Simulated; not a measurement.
**ZrIr3 (AuCu3-type structure)**

Level of theory: DFT, PBE, scalar-relativistic, no spin polarisation; plane waves to 420 eV with PAW datasets, 3×6×6 k-mesh, Gaussian smearing of 0.05 eV; PAW files: the program's generated set soft_2.

```cif
data_structure
_symmetry_space_group_name_H-M 'P 1'
_symmetry_Int_Tables_number 1
_cell_length_a 7.9533
_cell_length_b 3.9767
_cell_length_c 3.9767
_cell_angle_alpha 90.000
_cell_angle_beta 90.000
_cell_angle_gamma 90.000
_cell_volume 125.77
loop_
_atom_site_label
_atom_site_type_symbol
_atom_site_fract_x
_atom_site_fract_y
_atom_site_fract_z
_atom_site_occupancy
Zr1 Zr 0.00000 0.00000 0.00000 1
Ir1 Ir 0.00000 0.50000 0.50000 1
Ir2 Ir 0.25000 0.50000 0.00000 1
Ir3 Ir 0.25000 0.00000 0.50000 1
Zr2 Zr 0.50000 0.00000 0.00000 1
Ir4 Ir 0.50000 0.50000 0.50000 1
Ir5 Ir 0.75000 0.50000 0.00000 1
Ir6 Ir 0.75000 0.00000 0.50000 1
```

The compound is reported in the structure type of the start.

The cell above (space group Pm-3m at a tolerance of 0.05 Å) comes from a relaxation within its symmetry on a finer mesh. All atoms were then moved at random (spread 0.10 Å) and the cell was relaxed without symmetry.

**Question.** Does the structure survive?

**Answer.** It returns: the energy ends within 0.1 meV/atom of the undisturbed cell and space group Pm-3m is found again (tolerance 0.05 Å). The test covers only distortions that fit this cell.

(step (a selection, trial steps included), E − E(end) (meV/atom)): (1, 134.9), (2, 6.1), (3, 0.1), (4, 0.0), (5, 0.0)

Scalar-relativistic only: spin–orbit splittings of the heavy atoms' levels are missing. The k-mesh is coarse, so small energy differences aren't converged.

Wall time of the runs with 8 atoms in the input, where recorded: PBE single point, 4.7 s; PBE cell relaxation, 2.5 min. They ran on 2 threads of Arm Neoverse V2. Launch command: `dft run input.yaml --threads 2 --pin off --max-ram 2662MiB --backend cpu --events-out ev --progress --plain --runs-dir out`. This isn't a like-for-like benchmark. The hosts were shared, and the program was a development build.
